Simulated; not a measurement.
## Single run: PaBr4

The command:

```bash
dft run input.yaml --threads 1 --pin off --max-ram 2560MiB --backend cpu --events-out ev --progress --plain --runs-dir out
```

The input file (plane waves):

```yaml
crystal:
  lattice:
    - [-4.339103, 4.339103, 3.874995]
    - [4.339103, -4.339103, 3.874995]
    - [4.339103, 4.339103, -3.874995]
  atoms:
    - { symbol: BRx, position: [0.352, 0.795, 0.557] }
    - { symbol: Br, position: [0.795, 0.738, 0.443] }
    - { symbol: Br, position: [0.738, 0.795, 0.943] }
    - { symbol: Br, position: [0.795, 0.352, 0.057] }
    - { symbol: Br, position: [0.648, 0.205, 0.443] }
    - { symbol: Br, position: [0.205, 0.648, 0.943] }
    - { symbol: Br, position: [0.262, 0.205, 0.057] }
    - { symbol: Br, position: [0.205, 0.262, 0.557] }
    - { symbol: Pa, position: [0.125, 0.875, 0.25] }
    - { symbol: Pa, position: [0.875, 0.125, 0.75] }
  symmetry: { tolerance: 0.0003 }
kpoints:
  mp_grid: { grid: [3, 3, 3], shift: [0, 0, 0] }
magnetization:
  spin_polarized: false
scf:
  occupations: { method: cold, width: 0.0151 }
  max_iter: 100
hamiltonian:
  pseudopotentials: { kind: paw }
  xc: pbe
basis:
  ecutwfc: 420
output:
  forces: true
  stress: true
  eigenvalues: true
```

Origin of the cell: a known structure type with other elements, at an estimated volume, so it need not be a known compound.

Output:

```
Error: YAML parse error: error: line 7 column 17: `BRx` is not an element symbol (H … Og, case-exact)
 --> <input>:7:17
  |
5 |     - [4.339103, 4.339103, -3.874995]
6 |   atoms:
7 |     - { symbol: BRx, position: [0.352, 0.795, 0.557] }
  |                 ^ `BRx` is not an element symbol (H … Og, case-exact)
8 |     - { symbol: Br, position: [0.795, 0.738, 0.443] }
9 |     - { symbol: Br, position: [0.738, 0.795, 0.943] }
  |
```

What is wrong with this input?

It holds an unknown element: `crystal.atoms[0].symbol` typed as BRx. The input was rejected before any iteration.

Run time: the run behind this (10 atoms in its input) lasted 0.01 s of wall time on one thread (processor not recorded). The program was a development build.
